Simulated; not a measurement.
Level of theory: DFT PBE, scalar-relativistic, plane waves, PAW. Settings: cutoff 420 eV, Γ-centred meshes spaced at most about 0.3 Å⁻¹, and about 0.25 Å⁻¹ or finer for metals (2π included), Gaussian smearing. No spin polarisation in the final relaxations.

All energies are static (0 K, no zero-point motion).

Compare these two cells of TaTi₃N₄, each relaxed at this level.

A.

```
Ti Ta N
1.0
     4.29661    0.00000    0.00000
     0.00000    4.29661    0.00000
     0.00000    0.00000    4.29661
Ti Ta N
3 1 4
Direct
  0.00000 0.00000 0.50000
  0.50000 0.00000 0.00000
  0.00000 0.50000 0.00000
  0.50000 0.50000 0.50000
  0.50000 0.50000 0.00000
  0.00000 0.50000 0.50000
  0.50000 0.00000 0.50000
  0.00000 0.00000 0.00000
```

B.

```
Ti Ta N
1.0
     2.95401    0.00000    0.00000
    -1.47701    2.55825    0.00000
     0.00000    0.00000   10.76615
Ti Ta N
3 1 4
Direct
  0.00000 0.00000 0.00000
  0.00000 0.00000 0.24128
  0.00000 0.00000 0.75872
  0.00000 0.00000 0.50000
  0.33333 0.66667 0.11975
  0.33333 0.66667 0.63441
  0.66667 0.33333 0.36559
  0.66667 0.33333 0.88025
```

**Question.** Which is lower in energy, and by how much?

**Answer.** A is lower, by 194 meV/atom. A has Ti and Ta ordered on rock salt sites, space group Pm-3m (No. 221), 9.9 Å³/atom and no gap on its mesh; B has space group P-3m1 (No. 164), 10.2 Å³/atom and no gap. In A, Ti is surrounded by 6 N at 2.15 Å, 4 Ta at 3.04 Å and 8 Ti at 3.04 Å; Ta is surrounded by 6 N at 2.15 Å and 12 Ti at 3.04 Å; around N on a site of symmetry 4/mmm lie 2 Ta at 2.15 Å and 4 Ti at 2.15 Å; 1 more site not described. In B, Ti on a site of symmetry -3m is surrounded by 6 N at 2.14 Å and 2 Ti at 2.60 Å; Ta has 6 N at 2.24 Å, 2 Ti at 2.79 Å and 6 Ta at 2.95 Å; N on its first site has 6 Ti at 2.14–2.15 Å; 2 more sites not described. Both come from invented guesses.

Spin–orbit coupling, which can matter for Ta, is left out. Cells relaxed within their symmetry can be saddle points.

Run times: of two of the runs behind this (PBE cell relaxation; inputs of 8 atoms), the shorter needed 20 s of wall time and the longer 46 s, on one thread of Intel Xeon 6975P-C (Granite Rapids). Launch command: `dft run input.yaml --threads 1 --pin off --max-ram 2560MiB --backend cpu --events-out ev --progress --plain --runs-dir out`. The hosts were shared, and the program was a development build.
